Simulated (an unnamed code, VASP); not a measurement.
## CsH: VASP beside the unnamed code

INCAR

```
  PREC = Accurate
  ENCUT = 520
  EDIFF = 1E-6
  ISMEAR = -1
  SIGMA = 0.02
  LREAL = F
  LASPH = T
  NELM = 60
  ALGO = Fast
  ISIF = 2
  LWAVE = F
  LCHARG = F
  GGA = PE
  NBANDS = 12
```

File KPOINTS:

```
regular mesh
0
Gamma
  6 6 6
```

POSCAR

```
CsH
1.0
    0.0969328436      3.5921074942      3.5921074942
    3.5921074942      0.0969328436      3.5921074942
    3.5921074942      3.5921074942      0.0969328436
Cs H
1 1
Direct
    0.0023230713      0.0023230713      0.0023230713
    0.2476769287      0.2476769287      0.2476769287
```

Input for the unnamed code:

```yaml
crystal:
  lattice:
    - [0.0969328436, 3.5921074942, 3.5921074942]
    - [3.5921074942, 0.0969328436, 3.5921074942]
    - [3.5921074942, 3.5921074942, 0.0969328436]
  atoms:
    - { symbol: Cs, position: [0.0023230713, 0.0023230713, 0.0023230713] }
    - { symbol: H, position: [0.2476769287, 0.2476769287, 0.2476769287] }
kpoints:
  mp_grid: { grid: [6, 6, 6] }
  band_path:
    path:
      - [0.0, 0.0, 0.0]
      - [-0.5, -0.5, 0.0]
      - [-0.375, -0.375, 0.25]
      - [-0.375, 0.0, 0.375]
      - [0.0, 0.0, 0.5]
      - [-0.5, -0.25, 0.25]
    npoints: 1
hamiltonian:
  xc: pbe
scf:
  occupations: { method: fermi_dirac, width: 0.02 }
  n_extra_bands: 4
output:
  forces: true
  stress: true
  eigenvalues: true
```

Change from the starting cell: shear_111 strain +4.2%.

Alike in both runs: task single point; functional PBE; k mesh 6 × 6 × 6; occupations fermi-dirac, width 0.02 eV; no spin polarisation.

```csv
,VASP,unnamed code
version,VASP 6.6.1,unnamed code
potentials or method,"VASP PAW PBE potentials, release 64 (Cs_sv, H)","plane waves, PAW"
plane-wave cutoff (eV),520,420
valence electrons in the cell,10,10
```

|  | VASP | unnamed code | unnamed code less VASP |
| --- | --- | --- | --- |
| gap on the k mesh at the Fermi level (eV) | 2.90 | 2.90 | +0.001 |
| pressure (GPa) | -0.2 | -0.2 | +0.01 |
| largest component of the traceless stress (GPa) | 0.09 | 0.09 | 0.000 |

The functional is the same, so the differences come from potentials, cutoffs and numerics.

Caveats: spin-orbit coupling is left out, which moves the levels of the heavy elements. A k mesh can miss the band edges.
